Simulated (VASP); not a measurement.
# ZrO2 (Fm-3m) in VASP: band structure with PBE

Aim: the band structure of ZrO2 with PBE.

Program: VASP 6.6.1. These are calculated values, not measurements. Logs are shortened: lines on timing, memory, paths and dates and some standing lists are left out, and cuts for length are marked.

### Step 1. The crystal as given

Symmetry: Fm-3m, No. 225, cubic system. The conventional cell has a = 5.117 Å, b = 5.117 Å, c = 5.117 Å, α = 90.00°, β = 90.00°, γ = 90.00°. Zr (site symmetry m-3m) is surrounded by 8 O at 2.22 Å. O (site symmetry -43m) has 4 Zr at 2.22 Å as nearest neighbours.

The cell was built by a generator and needn't be a form met in nature.

### Step 2. Band structure, PBE

Contents of POSCAR:

```
ZrO2                                    
1.0
   -0.0000000000      2.5583703870      2.5583703870
    2.5583703870      0.0000000000      2.5583703870
    2.5583703870      2.5583703870      0.0000000000
  Zr              O             
     1     2
Direct
     0.0000000000000000    0.0000000000000000    0.0000000000000000
     0.2500000000000000    0.2500000000000000    0.2500000000000000
     0.7500000000000000    0.7500000000000000    0.7500000000000000
```

Contents of INCAR.step1:

```
PREC = Accurate ; ENCUT = 700
EDIFF = 1E-6 ; ISMEAR = 0
SIGMA = 0.02 ; LREAL = False
LASPH = True ; NELM = 80
ALGO = Normal ; ISIF = 2
LWAVE = False ; LCHARG = True
LMAXMIX = 4 ; GGA = PE
NBANDS = 19
```

Contents of KPOINTS.step1:

```
regular mesh
0
Gamma
  10 10 10
```

Contents of INCAR.step2:

```
PREC = Accurate ; ENCUT = 700
EDIFF = 1E-6 ; ISMEAR = 0
SIGMA = 0.05 ; LREAL = False
LASPH = True ; NELM = 80
ALGO = Normal ; ISIF = 2
LWAVE = False ; LCHARG = False
LMAXMIX = 4 ; GGA = PE
NBANDS = 19 ; ICHARG = 11
```

Contents of KPOINTS.step2:

```
path GXWKGLUWLK,UX
15
line-mode
reciprocal
 0.0000000000  0.0000000000  0.0000000000  G
 0.5000000000  0.0000000000  0.5000000000  X

 0.5000000000  0.0000000000  0.5000000000  X
 0.5000000000  0.2500000000  0.7500000000  W

 0.5000000000  0.2500000000  0.7500000000  W
 0.3750000000  0.3750000000  0.7500000000  K

 0.3750000000  0.3750000000  0.7500000000  K
 0.0000000000  0.0000000000  0.0000000000  G

 0.0000000000  0.0000000000  0.0000000000  G
 0.5000000000  0.5000000000  0.5000000000  L

 0.5000000000  0.5000000000  0.5000000000  L
 0.6250000000  0.2500000000  0.6250000000  U

 0.6250000000  0.2500000000  0.6250000000  U
 0.5000000000  0.2500000000  0.7500000000  W

 0.5000000000  0.2500000000  0.7500000000  W
 0.5000000000  0.5000000000  0.5000000000  L

 0.5000000000  0.5000000000  0.5000000000  L
 0.3750000000  0.3750000000  0.7500000000  K

 0.6250000000  0.2500000000  0.6250000000  U
 0.5000000000  0.0000000000  0.5000000000  X
```

Potentials or basis: VASP PAW PBE potentials, release 64 (Zr_sv, O).

The run is started by

```console
cat potpaw_PBE.64/Zr_sv/POTCAR potpaw_PBE.64/O/POTCAR > POTCAR
cp INCAR.step1 INCAR
cp KPOINTS.step1 KPOINTS
mpirun -np 1 vasp_std > vasp.out
cp INCAR.step2 INCAR
cp KPOINTS.step2 KPOINTS
mpirun -np 1 vasp_std > vasp.out
```

OUTCAR:

```text
PREC = Accurate
   ENCUT = 700
   EDIFF = 1E-6
   ISMEAR = 0
   LREAL = False
   LASPH = True
   NELM = 80
   ISIF = 2
   GGA = PE
   ICHARG = 11

 ion  position               nearest neighbor table
   1  0.000  0.000  0.000-   3 2.22   3 2.22   3 2.22   2 2.22   3 2.22   2 2.22   2 2.22   2 2.22

   2  0.250  0.250  0.250-   1 2.22   1 2.22   1 2.22   1 2.22
   3  0.750  0.750  0.750-   1 2.22   1 2.22   1 2.22   1 2.22

  LATTYP: Found a face centered cubic cell.
 ALAT       =     5.1167407740

  Lattice vectors:

 A1 = (   0.0000000000,   2.5583703870,   2.5583703870)
 A2 = (   2.5583703870,   0.0000000000,   2.5583703870)
 A3 = (   2.5583703870,   2.5583703870,   0.0000000000)

Analysis of symmetry for initial positions (statically):
=====================================================================
 Subroutine PRICEL returns:
 Original cell was already a primitive cell.

 Routine SETGRP: Setting up the symmetry group for a
 face centered cubic supercell.

 Subroutine GETGRP returns: Found 48 space group operations
 (whereof 48 operations were pure point group operations)
 out of a pool of 48 trial point group operations.

The static configuration has the point symmetry O_h .

Analysis of symmetry for dynamics (positions and initial velocities):
=====================================================================
 Subroutine PRICEL returns:
 Original cell was already a primitive cell.

 Routine SETGRP: Setting up the symmetry group for a
 face centered cubic supercell.

 Subroutine GETGRP returns: Found 48 space group operations
 (whereof 48 operations were pure point group operations)
 out of a pool of 48 trial point group operations.

The dynamic configuration has the point symmetry O_h .

 Subroutine INISYM returns: Found 48 space group operations
 (whereof 48 operations are pure point group operations),
 and found     1 'primitive' translations

----------------------------------------------------------------------------------------

                                     Primitive cell

  volume of cell :      33.4904

  direct lattice vectors                    reciprocal lattice vectors
     0.000000000  2.558370387  2.558370387    -0.195436909  0.195436909  0.195436909
     2.558370387  0.000000000  2.558370387     0.195436909 -0.195436909  0.195436909
     2.558370387  2.558370387  0.000000000     0.195436909  0.195436909 -0.195436909

  length of vectors
     3.618082099  3.618082099  3.618082099     0.338506656  0.338506656  0.338506656

  position of ions in fractional coordinates (direct lattice)
     0.000000000  0.000000000  0.000000000
     0.250000000  0.250000000  0.250000000
     0.750000000  0.750000000  0.750000000

  ion indices of the primitive-cell ions
   primitive index   ion index
                 1           1
                 2           2
                 3           3

----------------------------------------------------------------------------------------

 KPOINTS: path GXWKGLUWLK,UX

Interpolating k-points between supplied coordinates.

 Line segments in fractional coordinates (reciprocal lattice):
    0.000000  0.000000  0.000000  ...  0.500000  0.000000  0.500000
    0.500000  0.000000  0.500000  ...  0.500000  0.250000  0.750000
    0.500000  0.250000  0.750000  ...  0.375000  0.375000  0.750000
    0.375000  0.375000  0.750000  ...  0.000000  0.000000  0.000000
    0.000000  0.000000  0.000000  ...  0.500000  0.500000  0.500000
    0.500000  0.500000  0.500000  ...  0.625000  0.250000  0.625000
    0.625000  0.250000  0.625000  ...  0.500000  0.250000  0.750000
    0.500000  0.250000  0.750000  ...  0.500000  0.500000  0.500000
    0.500000  0.500000  0.500000  ...  0.375000  0.375000  0.750000
    0.625000  0.250000  0.625000  ...  0.500000  0.000000  0.500000

 Generated    15 points on each line segment, for a total of    150 k-points:

 Following reciprocal coordinates:
            Coordinates               Weight
  0.000000  0.000000  0.000000      0.006667
  0.035714  0.000000  0.035714      0.006667
  0.071429  0.000000  0.071429      0.006667
  0.107143  0.000000  0.107143      0.006667
  0.142857  0.000000  0.142857      0.006667
  0.178571  0.000000  0.178571      0.006667
[... 16 lines left out ...]
  0.500000  0.125000  0.625000      0.006667
  0.500000  0.142857  0.642857      0.006667
 [... further k-points ...]
   k-points           NKPTS =    150   k-points in BZ     NKDIM =    150   number of bands    NBANDS=     19
   number of dos      NEDOS =    301   number of ions     NIONS =      3
   total plane-waves  NPLWV =  32768
   dimension x,y,z NGX =    32 NGY =   32 NGZ =   32
   dimension x,y,z NGXF=    64 NGYF=   64 NGZF=   64
   ions per type =               1   2
   NGX,Y,Z   is equivalent  to a cutoff of  14.70, 14.70, 14.70 a.u.
   NGXF,Y,Z  is equivalent  to a cutoff of  29.41, 29.41, 29.41 a.u.
 SYSTEM =  unknown system
   PREC   = accura    normal or accurate (medium, high low for compatibility)
   ISTART =      0    job   : 0-new  1-cont  2-samecut
   ICHARG =     11    charge: 1-file 2-atom 10-const
   ISPIN  =      1    spin polarized calculation?
   LNONCOLLINEAR =      F non collinear calculations
   LSORBIT =      F    spin-orbit coupling
   LASPH  =      T    aspherical Exc in radial PAW
   ENCUT  =  700.0 eV  51.45 Ry    7.17 a.u.   7.81  7.81  7.81*2*pi/ulx,y,z
   NELM   =     80;   NELMIN=  2; NELMDL=  0     # of ELM steps
   EDIFF  = 0.1E-05   stopping-criterion for ELM
   LREAL  =      F    real-space projection
   EDIFFG = 0.1E-04   stopping-criterion for IOM
   NSW    =      0    number of steps for IOM
   IBRION =     -1    ionic relax: 0-MD 1-quasi-New 2-CG
   NFREE  =      0    steps in history (QN), initial steepest desc. (CG)
   ISIF   =      2    stress and relaxation
   ISYM   =      2    0-nonsym 1-usesym 2-fastsym
   POTIM  = 0.5000    time-step for ionic-motion
   TEBEG  =    0.0;   TEEND  =   0.0 temperature during run
   PSTRESS=    0.0 pullay stress
   NELECT =      24.0000    total number of electrons
   NUPDOWN=      -1.0000    fix difference up-down
   EMIN   =  10.00;   EMAX   =-10.00  energy-range for DOS
   EFERMI =   0.00;   METHOD = LEGACY
   ISMEAR =     0;   SIGMA  =   0.05  broadening in eV -4-tet -1-fermi 0-gaus
   EFERMI_NEDOS =   21; number of points for ismear=-14 and -15
   IALGO  =     38    algorithm
   IMIX   =      4    mixing-type and parameters
     AMIX     =   0.40;   BMIX     =  1.00
     AMIX_MAG =   1.60;   BMIX_MAG =  1.00
  volume/ion in A,a.u.               =      11.16        75.33
  Fermi-wavevector in a.u.,A,eV,Ry     =   1.465003  2.768454 29.201281  2.146234
  Thomas-Fermi vector in A             =   2.580912
   LORBIT       =      0    0 simple, 1 ext, 2 COOP (PROOUT), +10 PAW based schemes
   GGA     = PE    functional components
   LHFCALC =     F    Hartree Fock is set to
   AEXX    =    0.0000 exact exchange contribution
   IVDW    =     0    specifies the selected vdW correction
   LEPSILON=     F    determine dielectric tensor
   LRPA    =     F    only Hartree local field effects (RPA)
 non-spin polarized calculation
 Gauss-broadening in eV      SIGMA  =   0.05
  energy-cutoff  :      700.00
  volume of cell :       33.49
 maximum number of plane-waves:      1424
 NGX is ok and might be reduce to    32

 number of electron      23.9999998 magnetization

 Free energy of the ion-electron system (eV)
  ---------------------------------------------------
  ext. energy  EPLUGINS =         0.00000000
  ---------------------------------------------------
  free energy    TOTEN  =       -27.99980318 eV

  energy without entropy =      -27.99980318  energy(sigma->0) =      -27.99980318

 E-fermi :   7.3154     XC(G=0): -11.6977

 val. band max:        7.0421288266   @ k =   0.5000   0.0000   0.5000
 cond. band min:      10.3544918607   @ k =   0.0000   0.0000   0.0000
 fundamental gap:      3.3123630341
 Fermi energy:         7.3153804141

 k-point     1 :       0.0000    0.0000    0.0000
  band No.  band energies     occupation
      1     -41.1195      2.00000
      2     -18.9374      2.00000
      3     -18.9374      2.00000
      4     -18.9374      2.00000
      5     -11.0755      2.00000
      6      -8.5765      2.00000
[... 11 lines left out ...]
     18      16.2211      0.00000
     19      21.3039      0.00000

 k-point     2 :       0.0357    0.0000    0.0357
  band No.  band energies     occupation
      1     -41.1187      2.00000
      2     -18.9474      2.00000
      3     -18.9394      2.00000
      4     -18.9394      2.00000
      5     -11.0515      2.00000
      6      -8.5946      2.00000
[... 11 lines left out ...]
     18      16.1971      0.00000
     19      21.2691      0.00000

 k-point     3 :       0.0714    0.0000    0.0714
  band No.  band energies     occupation
      1     -41.1166      2.00000
      2     -18.9767      2.00000
      3     -18.9455      2.00000
      4     -18.9455      2.00000
      5     -10.9805      2.00000
      6      -8.6471      2.00000
[... 11 lines left out ...]
     18      16.1249      0.00000
     19      21.1762      0.00000

 k-point     4 :       0.1071    0.0000    0.1071
  band No.  band energies     occupation
      1     -41.1132      2.00000
      2     -19.0232      2.00000
      3     -18.9553      2.00000
      4     -18.9553      2.00000
      5     -10.8661      2.00000
      6      -8.7298      2.00000
[... 11 lines left out ...]
     18      16.0033      0.00000
     19      21.0774      0.00000

 k-point     5 :       0.1429    0.0000    0.1429
  band No.  band energies     occupation
      1     -41.1087      2.00000
      2     -19.0834      2.00000
      3     -18.9683      2.00000
      4     -18.9683      2.00000
      5     -10.7136      2.00000
      6      -8.8359      2.00000
[... 11 lines left out ...]
     18      15.8312      0.00000
     19      21.0205      0.00000
[... 334 lines left out ...]
      2     -19.5860      2.00000
      3     -19.1430      2.00000
      4     -19.1008      2.00000
      5      -9.6909      2.00000
      6      -9.0980      2.00000
[... 11 lines left out ...]
     18      20.0805      0.00000
     19      20.7670      0.00000

 k-point    22 :       0.5000    0.1071    0.6071
  band No.  band energies     occupation
      1     -41.0623      2.00000
      2     -19.5700      2.00000
      3     -19.1611      2.00000
      4     -19.1012      2.00000
      5      -9.6666      2.00000
      6      -9.1193      2.00000
[... 11 lines left out ...]
     18      19.9334      0.00000
     19      20.9480      0.00000

 k-point    23 :       0.5000    0.1250    0.6250
  band No.  band energies     occupation
      1     -41.0623      2.00000
      2     -19.5516      2.00000
      3     -19.1819      2.00000
      4     -19.1016      2.00000
      5      -9.6388      2.00000
      6      -9.1440      2.00000
[... 11 lines left out ...]
     18      19.7920      0.00000
     19      21.1503      0.00000

 k-point    24 :       0.5000    0.1429    0.6429
  band No.  band energies     occupation
      1     -41.0623      2.00000
      2     -19.5308      2.00000
      3     -19.2049      2.00000
      4     -19.1019      2.00000
      5      -9.6080      2.00000
      6      -9.1717      2.00000
[... 11 lines left out ...]
     18      19.6619      0.00000
     19      21.3697      0.00000

 [... further k-points ...]

------------------------ aborting loop because EDIFF is reached ----------------------------------------

  FORCE on cell =-STRESS in cart. coord.  units (eV):
  Direction    XX          YY          ZZ          XY          YZ          ZX
  --------------------------------------------------------------------------------------
  -------------------------------------------------------------------------------------
  Total        1.8382734      1.8382734      1.8382734     -0.0000000      0.0000000      0.0000000
  in kB       87.9428279     87.9428279     87.9428279     -0.0000000      0.0000000      0.0000000
  external PRESSURE =      87.9428279 kB  Pullay stress =       0.0000000 kB

 VOLUME and BASIS-vectors are now :
 -----------------------------------------------------------------------------
  energy-cutoff  :      700.00
  volume of cell :       33.49
      direct lattice vectors                 reciprocal lattice vectors
     0.000000000  2.558370387  2.558370387    -0.195436909  0.195436909  0.195436909
     2.558370387  0.000000000  2.558370387     0.195436909 -0.195436909  0.195436909
     2.558370387  2.558370387  0.000000000     0.195436909  0.195436909 -0.195436909

 POSITION                                       TOTAL-FORCE (eV/Angst)
 -----------------------------------------------------------------------------------
      0.00000      0.00000      0.00000        -0.000000     -0.000000     -0.000000
      1.27919      1.27919      1.27919         0.000000      0.000000      0.000000
      3.83756      3.83756      3.83756        -0.000000     -0.000000     -0.000000
 -----------------------------------------------------------------------------------
    total drift:                                0.000000     -0.000000      0.000000

  FREE ENERGIE OF THE ION-ELECTRON SYSTEM (eV)
  ---------------------------------------------------
  free  energy   TOTEN  =       -27.9998031798 eV

  energy  without entropy=      -27.9998031798  energy(sigma->0) =      -27.99980318
```

Wall time 66 s (1 thread of Intel Xeon Platinum 8488C (Sapphire Rapids), shared host); peak memory 0.26 GiB.

What came out:

```yaml
Band_gap_on_the_k_mesh: 3.31 eV, indirect (least direct gap 3.74 eV)
Band_gap_along_the_path: 3.31 eV, indirect (least direct gap 3.74 eV)
```

Levels at the corners of the path, in eV from the valence-band top:
| point | band 10 | band 11 | band 12 | band 13 | band 14 | band 15 |
| --- | --- | --- | --- | --- | --- | --- |
| Γ | -0.53 | -0.53 | -0.53 | 3.31 | 3.31 | 6.47 |
| X | -1.49 | -1.49 | 0.00 | 3.74 | 4.66 | 5.69 |
| X | -1.49 | -1.49 | 0.00 | 3.74 | 4.66 | 5.69 |
| W | -2.35 | -1.36 | -0.20 | 4.37 | 4.51 | 6.16 |
| W | -2.35 | -1.36 | -0.20 | 4.37 | 4.51 | 6.16 |
| K | -2.17 | -1.20 | -0.33 | 3.97 | 4.66 | 6.03 |
| K | -2.17 | -1.20 | -0.33 | 3.97 | 4.66 | 6.03 |
| Γ | -0.53 | -0.53 | -0.53 | 3.31 | 3.31 | 6.47 |
| Γ | -0.53 | -0.53 | -0.53 | 3.31 | 3.31 | 6.47 |
| L | -2.46 | -1.63 | -1.63 | 3.93 | 3.93 | 5.95 |
| L | -2.46 | -1.63 | -1.63 | 3.93 | 3.93 | 5.95 |
| U | -2.17 | -1.20 | -0.33 | 3.97 | 4.66 | 6.03 |
| U | -2.17 | -1.20 | -0.33 | 3.97 | 4.66 | 6.03 |
| W | -2.35 | -1.36 | -0.20 | 4.37 | 4.51 | 6.16 |
| W | -2.35 | -1.36 | -0.20 | 4.37 | 4.51 | 6.16 |
| L | -2.46 | -1.63 | -1.63 | 3.93 | 3.93 | 5.95 |
| L | -2.46 | -1.63 | -1.63 | 3.93 | 3.93 | 5.95 |
| K | -2.17 | -1.20 | -0.33 | 3.97 | 4.66 | 6.03 |
| U | -2.17 | -1.20 | -0.33 | 3.97 | 4.66 | 6.03 |
| X | -1.49 | -1.49 | 0.00 | 3.74 | 4.66 | 5.69 |

Caveat: the log is that of the step along the path at fixed density, whose energy, stress, charges and moments have no meaning.
